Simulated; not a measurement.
## Relaxing nickel (A15)

All numbers below come from an electronic-structure code, DFT, RPBE, plane waves (420 eV) with PAW, scalar-relativistic. The PAW files were generated under PBE, with cores re-solved for the functional.

k-point mesh 6×6×6, Fermi-Dirac smearing 0.05 eV, starting moments 0.80 ×8 μB. Cell and atoms relax.

Starting structure:

```
Ni
1.0
     4.43981    0.00000    0.00000
     0.00000    4.43981    0.00000
     0.00000    0.00000    4.43981
Ni
8
Cartesian
  0.0000 0.0000 0.0000
  2.2199 2.2199 2.2199
  1.1100 0.0000 2.2199
  3.3299 0.0000 2.2199
  2.2199 1.1100 0.0000
  2.2199 3.3299 0.0000
  0.0000 2.2199 1.1100
  0.0000 2.2199 3.3299
```

Task: What cell does the relaxation end in?

Result: Pm-3n (spin ignored) with a = 4.511 Å; 11.48 Å³ per atom against 10.94 at the start (4.9 %).

Task: How much energy does the relaxation gain?

Result: 14.6 meV per atom.

Task: Which magnetic state does it end in?

Result: ferromagnetic, net 0.59 μB per atom; moments 0.63 ×2, 0.62 ×6 μB.

The RPBE relaxation behind this (8 atoms in its input) took 51 s of wall time on 4 threads of Arm Neoverse V1, with a peak memory of 0.66 GiB. The host was shared, so the time is rough. The program was a development build.
